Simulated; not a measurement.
## YSi2: the change of energy above given cell and pressure with volume ratio

All results are calculated. Plane-wave density functional theory, PAW datasets, Gaussian smearing 0.05 eV: equation of state, the given cell scaled in volume with shape and atoms relaxed at each volume.

The cell before it is scaled or strained (space group I4/mmm, No. 139):
```
CELL_PARAMETERS angstrom
-1.69640 1.69640 4.97800
1.69640 -1.69640 4.97800
1.69640 1.69640 -4.97800
ATOMIC_POSITIONS crystal
Y 0.00000 0.00000 0.00000
Si 0.29630 0.29630 0.00000
Si 0.70370 0.70370 0.00000
```

Settings of every row: paw set soft_2; functional PBE; spin treatment none; moment partition spheres; spin axis none; wave cutoff 420 eV; k mesh 14x14x14; symmetry use detected.

Atom hubbard u: 0 on all atoms.

Limits: the cell comes from a prototype or a list of computed structures and needn't be the stable phase.

| row | volume ratio | V (Å³/atom) | energy above given cell (meV per atom) | pressure (GPa) |
| --- | --- | --- | --- | --- |
| 1 | 0.945 | 18.051 | 16.77 | 5.38 |
| 2 | 0.96 | 18.337 | 8.64 | 3.759 |
| 3 | 0.98 | 18.719 | 2.08 | 1.785 |
| 4 | 1 | 19.101 | 0 | 0.001 |
| 5 | 1.02 | 19.483 | 1.96 | -1.595 |
| 6 | 1.04 | 19.865 | 7.51 | -3.001 |
| 7 | 1.07 | 20.439 | 21.76 | -4.921 |
| 8 | 1.1 | 21.012 | ? | ? |

Question: what energy above given cell and pressure should row 8 give?

Worked fit of energy above given cell. Take u = (V_r/V)^(2/3) − 1 with V_r = 19.101 Å³ an atom, which is twice the finite (Eulerian) strain; such expansions in the strain, on which the Birch-Murnaghan equation of state is built, carry the rest volume and the bulk modulus. The shown rows have u = 0.03841, 0.02759, 0.01356, 0, -0.01311, -0.02581, -0.04413. Least squares give energy above given cell = 0.013 − 1.12 × u + 11275.8 × u² + 3013 × u³ meV per atom; a parabola predicts inner rows, each left out in turn, worse (root mean square 0.061 against 0.015 meV per atom). The rows lie off it by -0.01, 0.01, 0.00, -0.01, 0.00, 0.01, 0.00. Its lowest point lies at u = 0.0000, or V = 19.1 Å³ an atom, and the curvature there gives the bulk modulus with shape and atoms relaxed, B = (4/9)(1 + u)² E″(u)/V = 84.1 GPa. The withheld row has u = -0.06159, so the fit gives 0.013 − 1.12 × (-0.06159) + 11275.8 × (-0.06159)² + 3013 × (-0.06159)³ = 42.15 meV per atom.

The calculation gave 42.35 meV per atom. The fit lies 0.20 meV per atom (0.47 % of the column's range) below it; its largest miss of a shown row is 0.01 meV per atom. This row lies beyond the range of the fit.

Worked fit of pressure. Take u = (V_r/V)^(2/3) − 1 with V_r = 19.101 Å³ an atom, which is twice the finite (Eulerian) strain; such expansions in the strain, on which the Birch-Murnaghan equation of state is built, carry the rest volume and the bulk modulus. The shown rows have u = 0.03841, 0.02759, 0.01356, 0, -0.01311, -0.02581, -0.04413. Least squares give pressure = 0.0104 + 126.537 × u + 341.24 × u² GPa; a straight line predicts inner rows, each left out in turn, worse (root mean square 0.21 against 0.018 GPa). The rows lie off it by 0.006, -0.002, -0.004, -0.009, -0.005, 0.027, -0.012 (root mean square 0.012 GPa). The pressure vanishes at u = -0.0001, or V = 19.1 Å³ an atom, and there the bulk modulus with shape and atoms relaxed is B = −V dP/dV = (2/3)(1 + u) dP/du = 84.3 GPa. The withheld row has u = -0.06159, so the fit gives 0.0104 + 126.537 × (-0.06159) + 341.24 × (-0.06159)² = -6.489 GPa.

The calculation gave -6.553 GPa. The fit lies 0.064 GPa (0.54 % of the column's range) above it; its largest miss of a shown row is 0.027 GPa. This row lies beyond the range of the fit.

Wall time of the runs with 3 atoms in the input, where recorded: PBE fixed-volume relaxation (7 runs), 19 to 21 s each; PBE single point, 36 s. They ran on 2 threads of Arm Neoverse V2. Launch command: `dft run input.yaml --threads 2 --pin off --max-ram 2662MiB --backend cpu --events-out ev --progress --plain --runs-dir out`. The times give a sense of scale, and aren't a controlled comparison. The hosts were shared, and the program was a development build.
